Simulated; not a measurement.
# Structures of VSn3: which is lowest?

Plane-wave DFT with scalar-relativistic PAW potentials, cutoff 420 eV, Γ-centred meshes chosen by cell and gap, Gaussian smearing with energies taken to zero width. Every cell was relaxed (cell and atoms) in a run of its own, within the symmetry of its start. Functional: PBE.

Relaxed structures (starts from databases or built by putting these elements on another compound's sites):
A. P6/mmm, 4 atoms in the computed cell, a = 5.072 Å, c = 5.197 Å; sites (symmetry × multiplicity) V 6/mmm × 1, Sn -6m2 × 2 + 6/mmm × 1; start: built
B. Pm-3m, 4 atoms in the computed cell, a = 4.550 Å; sites (symmetry × multiplicity) V m-3m × 1, Sn 4/mm.m × 3; start: built
C. Fm-3m, 4 atoms in the computed cell, a = 7.275 Å; sites (symmetry × multiplicity) V m-3m × 4, Sn -43m × 8 + m-3m × 4; start: built

Q: Rank them by energy. Could pressure change the order?

A:
| structure | group | E − E(lowest) (meV/atom) | V (Å³/atom) | gap on mesh (eV) |
| --- | --- | --- | --- | --- |
| B | Pm-3m | 0.0 | 23.56 | 0.00 |
| C | Fm-3m | 49 | 24.07 | 0.00 |
| A | P6/mmm | 64 | 28.94 | 0.00 |

B is lowest, 49 meV/atom under C. The lowest is also the densest of these, so pressure wouldn't bring one of the others in at first order. Other structures may lie lower than all of these, and vibrations aren't counted.

Magnetic cells started from one order each; another order can shift an energy by tens of meV per atom.

Time and hardware: 3 timed runs behind this (PBE cell relaxation; inputs of 4 atoms) took 58 s to 4.8 min of wall time each, on one thread of Arm Neoverse V1 or Intel Xeon 6975P-C (Granite Rapids). Launch command: `dft run input.yaml --threads 1 --pin off --max-ram 2560MiB --backend cpu --events-out ev --progress --plain --runs-dir out`. The hosts were shared, so the times are rough. The program was a development build.
